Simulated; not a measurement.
## Two states of TiVO$_{2}$

```xyz
8
Lattice="6.2161 0.0000 0.0000 0.0000 1.6325 -2.7032 -4.6118 -6.1086 0.0000" Properties=species:S:1:pos:R:3 pbc="T T T"
V     0.0000    0.0000    0.0000
V     0.8021   -3.0543    0.0000
Ti   -2.3059   -2.2381   -1.3516
Ti    3.1080    0.8162   -1.3516
O    -2.7180   -3.9788   -2.4028
O     2.6959   -0.9245   -2.4028
O    -1.0916   -3.5517   -0.3004
O     4.3223   -0.4973   -0.3004
```

The numbers come from plane-wave PAW DFT: PBE, with U_eff = 4.67 eV on Ti d, U_eff = 3.48 eV on V d, U_eff = 5.8 eV on O p (all-electron-ortho-atomic projectors), 420 eV, 4×8×4 Γ-centred k points, fermi-dirac occupations (width 0.1 eV). Nothing was relaxed.

State A: V1 up, V2 down, Ti3 up, Ti4 down (collinear spin). State B: V1 down, V2 up, Ti3 up, Ti4 up (collinear spin).

Problem. Compare the two self-consistent states.

Solution. State A is lower by 7.0 meV an atom at zero smearing. So small a gap isn't resolved on this mesh where a state is a metal.

```
state  free energy (meV/atom)  largest moment in a small sphere (μB)  net moment (μB/cell)  gap on mesh (eV)  pressure (GPa)  largest force (eV/Å)
    A                     0.0                                   2.06                  0.00             metal             8.5                  0.28
    B                     6.9                                   2.06                  1.93             metal             8.9                  0.27
```

Origin: a known structure type with other elements, at an estimated volume, so it need not be a known compound. Caveats: another magnetic order, which this cell may not hold, can open a gap; the k mesh is coarse if the cell is a metal.

Timing: of two timed runs behind this (inputs of 8 atoms), the shorter needed 5.2 min of wall time and the longer 6.3 min, on one thread (processor not recorded). The program was a development build.
